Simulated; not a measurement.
**Charge transition levels of O started in the widest void in wurtzite ZnO**

Supercell of 97 atoms (a = 9.690 Å, b = 11.189 Å, c = 10.429 Å, α = 90.00°, β = 90.00°, γ = 90.00°), the single k point (¼, ¼, ¼) without its symmetry partners, the program with PAW and plane waves, without spin–orbit coupling. Each charge state was relaxed with PBEsol; other functionals are single points on PBEsol atoms; where several starts ran, each row takes the lowest. The valence top and gap of the host come from its small cell on a dense mesh, with the band extrema sought between the mesh points, lined up by the mean potential. Energies hold the monopole and alignment terms (assumed dielectric constant 8.3) and put the Fermi level at the host's valence top.

PBEsol (host gap 0.70 eV):

| charge | energy less that of q = +1 (eV) | moment (μB) | nearest atoms to the placed atom or the middle of the vacant sites (Å) |
| --- | --- | --- | --- |
| +1* | 0.000 | 3.0 | Zn 1.95, Zn 1.96, Zn 1.96, O 2.40 |
| 0 | -1.420 | 0 (no spin) | O 1.46, Zn 1.93, Zn 1.93, Zn 2.58 |
| −1 | 0.339 | 1.0 | Zn 1.96, Zn 1.96, Zn 2.12, Zn 2.14 |
| −2* | 1.629 | 0 (no spin) | Zn 1.96, Zn 1.98, Zn 1.99, Zn 2.24 |

Q: Where do the PBEsol transition levels lie? A level (q/q′) is [E(q′) − E(q)]/(q − q′).

A: Among the charges computed, from the valence top: (+1/0) at -1.42 eV (with a starred state), below the gap; (0/−2) at 1.52 eV (with a starred state), above the gap. The state −1 is never the lowest among those computed.

HSE06 (host gap 2.53 eV):

| charge | energy less that of q = 0 (eV) | moment (μB) | nearest atoms to the placed atom or the middle of the vacant sites (Å) |
| --- | --- | --- | --- |
| 0 | 0.000 | 0 (no spin) | O 1.46, Zn 1.93, Zn 1.93, Zn 2.58 |
| −1 | 3.336 | 1.0 | Zn 1.96, Zn 1.96, Zn 2.12, Zn 2.14 |
| −2 | 5.575 | 0 (no spin) | Zn 1.96, Zn 1.98, Zn 1.99, Zn 2.24 |

Q: Where do the HSE06 transition levels lie? A level (q/q′) is [E(q′) − E(q)]/(q − q′).

A: Among the charges computed, from the valence top: (0/−2) at 2.79 eV, above the gap. The state −1 is never the lowest among those computed.

Q: By HSE06 the formation energies against the elements at the valence top are 2.03 eV (q = 0), 5.37 eV (q = −1), 7.61 eV (q = −2). Which of these states is stable with the Fermi level 1.26 eV above the valence top?

A: E(q) + q·E_F gives 2.03 eV (q = 0), 4.11 eV (q = −1), 5.09 eV (q = −2), so q = 0 (charges beyond the list could lie lower).

* the charge sits partly or wholly in a band of the host, so this cell can't place a level with this state, and a match or miss with it says little.

A level within a few tenths of an eV of an edge may be shallow, or near the edge only because that functional's gap is too small. A cell of this size at one k point can't place a shallow carrier.

Semilocal functionals tend to spread a hole or an electron that a hybrid traps, and a hybrid on PBEsol atoms lacks the distortion that traps it.

Each state relaxed from few starts and may have missed a lower structure; the structure can change with the charge, also beyond the atoms listed.

By PBEsol the host's top filled band at this k point lies 0.10 eV below the valence top and its lowest empty band 0.96 eV above the conduction edge. A charge in those bands shifts the levels by as much, and the point-charge term doesn't apply to it.

A level outside the gap means that one of its two charge states isn't stable for a Fermi level in the gap, in this cell.

The neutral interstitial doesn't remain an isolated oxygen atom: its O–O distance of 1.46 Å is that of a peroxide unit, formed with a lattice oxygen. In such a unit the π* orbitals are full and the next orbital is the O–O σ* level, so added electrons weaken or break the bond. The negative states fit this picture, as their closest neighbours are all zinc and no oxygen remains at bonding distance. In HSE06 the second electron costs less than the first, which suggests that bond breaking and the completion of an oxide-like closed shell outweigh the added repulsion. The singly negative state, with its moment of 1.0 μB, is then probably an O⁻-like intermediate that favours disproportionation.

The HSE06 results support a neutral peroxide-like defect at mid-gap among the charges computed, rather than a readily ionised acceptor. They don't settle whether it takes up electrons in strongly n-type material, since the (0/−2) level lies so near the conduction edge. The barrier between the bonded and separated forms also remains open.

Wall time of the runs, where recorded: PBEsol single point (4 runs, 2 to 96 atoms), 1.5 to 24 s each on 7 to 8 threads, plus one NVIDIA GB300 GPU for 3 of the runs; PBEsol relaxation (4 runs, 97 atoms), 6.5 to 25 s each on one NVIDIA GB200 GPU, with 8 threads; HSE06 single point (7 runs, 2 to 97 atoms), 3.9 s to 14 min each on 7 to 8 threads, plus one NVIDIA GB200 or GB300 GPU for 6 of the runs. They ran on 7 to 8 threads of Arm Neoverse V2 (where recorded), plus one NVIDIA GB200 or GB300 GPU for 13 of the runs. This isn't a like-for-like benchmark. Some machines were shared, and the program was a development build.
